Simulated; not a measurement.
## Two states of GdTl3

```
Tl Gd
1.0
     4.75879    4.75879    0.00000
     4.75879   -4.75879    0.00000
     0.00000    0.00000    4.75879
Tl Gd
6 2
Direct
  0.25000 0.75000 0.50000
  0.75000 0.25000 0.50000
  0.25000 0.25000 0.50000
  0.75000 0.75000 0.50000
  0.00000 0.50000 0.00000
  0.50000 0.00000 0.00000
  0.00000 0.00000 0.00000
  0.50000 0.50000 0.00000
```

The numbers come from plane-wave PAW DFT: PBE, 420 eV, 3×3×4 (shifted by 0.5, 0.5, 0 steps) k points, fermi-dirac occupations (width 0.1 eV). Nothing was relaxed.

State A: Gd7 along (0.00, 0.00, 1.00), Gd8 along (0.00, 0.00, -1.00) (spinors with spin-orbit coupling). State B: Gd7 along (0.00, 0.00, 1.00), Gd8 along (0.00, 0.00, 1.00) (spinors with spin-orbit coupling).

Task: Compare the two self-consistent states.

Result: State A is lower by 1.5 meV an atom at zero smearing. So small a gap isn't resolved on this mesh where a state is a metal.

```csv
state,free energy (meV/atom),largest moment in a small sphere (μB),net moment (μB/cell),gap on mesh (eV),pressure (GPa),largest force (eV/Å)
A,0.0,6.58,0.00,metal,0.9,0.00
B,1.8,6.57,14.01,metal,0.9,0.00
```

Origin: a known structure type with other elements, at an estimated volume, so it need not be a known compound. Caveats: the k mesh is coarse if the cell is a metal; the SCF threshold is loose for a stress; f shells without a U or exact exchange are poorly placed.

Of two timed runs behind this (inputs of 8 atoms), the shorter took 60 s of wall time and the longer 2 min, on 4 threads (processor not recorded). The program was a development build.
